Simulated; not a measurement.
## EuSe in the CsCl-type structure

The computed numbers are results of PBE, scalar-relativistic (collinear spin) in a plane-wave PAW code at 420 eV, Γ-centred 7×7×4 mesh, 0.05 eV Gaussian smearing; PAW files: the program's generated set soft_2.

```cif
data_structure
_symmetry_space_group_name_H-M 'P 1'
_symmetry_Int_Tables_number 1
_cell_length_a 3.7323
_cell_length_b 3.7323
_cell_length_c 7.4646
_cell_angle_alpha 90.000
_cell_angle_beta 90.000
_cell_angle_gamma 90.000
_cell_volume 103.98
loop_
_atom_site_label
_atom_site_type_symbol
_atom_site_fract_x
_atom_site_fract_y
_atom_site_fract_z
_atom_site_occupancy
Eu1 Eu 0.00000 0.00000 0.00000 1
Se1 Se 0.50000 0.50000 0.25000 1
Eu2 Eu 0.00000 0.00000 0.50000 1
Se2 Se 0.50000 0.50000 0.75000 1
```

The start was a prototype's sites filled with these elements. The Crystallography Open Database lists the compound in space group Fm-3m (rock salt), so this is a trial structure.

Starting moments: Eu 7.5 μB on each such atom, all parallel.

The run ends ferromagnetic, with site spin moments Eu 6.87; Se -0.07 μB.

The cell above (space group Pm-3m at a tolerance of 0.05 Å) comes from a relaxation within its symmetry on a finer mesh. All atoms were then moved at random (spread 0.10 Å) and the cell was relaxed without symmetry.

Question: Is the structure a local minimum under this test?

Answer: It returns: the energy ends within 0.1 meV/atom of the undisturbed cell and space group Pm-3m is found again (tolerance 0.05 Å). The test covers only distortions that fit this cell.

| step (a selection, trial steps included) | E − E(end) (meV/atom) |
| --- | --- |
| 1 | 14.6 |
| 2 | 10.9 |
| 3 | 0.1 |
| 4 | 0.0 |
| 5 | 0.0 |

Without a U the 4f levels of Eu lie too near the Fermi level, so their share of the states there, and what hangs on it, is overstated. These numbers lack spin–orbit coupling. Site moments are of spin, integrated over atomic spheres. Only parallel moments were tried, so the real magnetic order may be another. The k-mesh is coarse, so small energy differences aren't converged.

Wall time of the runs with 4 atoms in the input, where recorded: PBE single point, 16 s; PBE cell relaxation, 5.9 min. They ran on 2 threads of Arm Neoverse V2. Launch command: `dft run input.yaml --threads 2 --pin off --max-ram 2662MiB --backend cpu --events-out ev --progress --plain --runs-dir out`. Each time covers all that its run computed. The hosts were shared, and the program was a development build.
